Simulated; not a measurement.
Runs of the program on CuO. Symmetry: P-6m2, No. 187, hexagonal system. Conventional cell: a = 2.836 Å, b = 2.836 Å, c = 2.768 Å, α = 90.00°, β = 90.00°, γ = 120.00°. Around Cu (site symmetry -6m2) lie 6 O at 2.14 Å. Around O (site symmetry -6m2) lie 6 Cu at 2.14 Å. Measurements of this composition are mostly on another form, of space group No. 15.

| task | level | potentials or basis | cell | k mesh | cutoff (eV) | smearing | phonons | basis error allowed | mesh quality | gap on the mesh (eV) | pressure (GPa) | relaxed volume (Å³/atom) |
| --- | --- | --- | --- | --- | --- | --- | --- | --- | --- | --- | --- | --- |
| phonons | PBEsol | all-electron PAW datasets made for the crystal | as given | 11 × 11 × 10 | 450 | fermi-dirac 0.05 eV | method dfpt | - | not flagged | none | - | - |
| single point | PBE | all-electron LAPW, scalar-relativistic | as given | 7 × 7 × 6 | 331 | fermi-dirac 0.03 eV | - | 0.002 eV/atom | coarse | none | (a) | - |
| projected density of states | PBE | all-electron LAPW, scalar-relativistic | as given | 11 × 11 × 10 | 331 | fermi-dirac 0.05 eV | - | 0.002 eV/atom | not flagged | - | -0.5 | - |
| electric field gradients | PBE | all-electron PAW datasets made for the crystal | as given | 11 × 11 × 10 | 400 | fermi-dirac 0.05 eV | - | - | not flagged | none | -0.5 | - |
| single point | PBE | all-electron LAPW, scalar-relativistic | as given | 7 × 7 × 6 | 331 | fermi-dirac 0.04 eV | - | 0.002 eV/atom | coarse | none | -0.5 | - |
| relaxation of cell and atoms | LDA | all-electron LAPW, scalar-relativistic | relaxed | 9 × 9 × 8 | - | fermi-dirac 0.05 eV | - | 0.002 eV/atom | coarse | - | 0.0 | 8.86 |
| density of states | PBE | all-electron PAW datasets made for the crystal | as given | 11 × 11 × 10 | 400 | fermi-dirac 0.05 eV | - | - | not flagged | none | -0.5 | - |
| relaxation of cell and atoms | PBEsol | all-electron LAPW, scalar-relativistic | relaxed | 9 × 9 × 8 | - | fermi-dirac 0.05 eV | - | 0.002 eV/atom | coarse | - | 0.0 | 9.19 |

Alike in all rows: no spin polarisation.

**Question.** Fill in the values left out.

**Answer.** (a) -0.6.

Caveats: some runs use coarse meshes; the run has no spin polarisation; an odd number of electrons without spin polarisation forces a metal (some runs); a magnetic or distorted state may lie lower (some runs); semilocal functionals often make such compounds metallic where correlation or magnetic order opens a gap, which also shifts bond lengths (some runs); the k mesh is thin for a metal, which can move the energy by tens of meV per atom (some runs); the program warned that the printed levels may be off, so bands, gaps and densities of states are rough (some runs); a metal's response needs a denser mesh (some runs).

A gap of «none» marks a metal or a gap under the smearing width.

The runs don't all hold the same shells in valence.

Time and hardware: 8 timed runs behind this took 16 s to 18 min of wall time each (median 41 s), on one thread of various AMD EPYC, Arm Neoverse and Intel Xeon processors. Among them: PBE single point (2 runs, 2 atoms), 16 to 20 s each; PBEsol cell relaxation (2 atoms), 47 s; LDA cell relaxation (2 atoms), 49 s; PBEsol phonon run, 18 min. Launch command: `dft run input.yaml --threads 1 --pin off --max-ram 3072MiB --backend cpu --events-out ev --progress --plain --runs-dir out`. The times give a sense of scale, and aren't a controlled comparison. The hosts were shared, and the program was a development build.
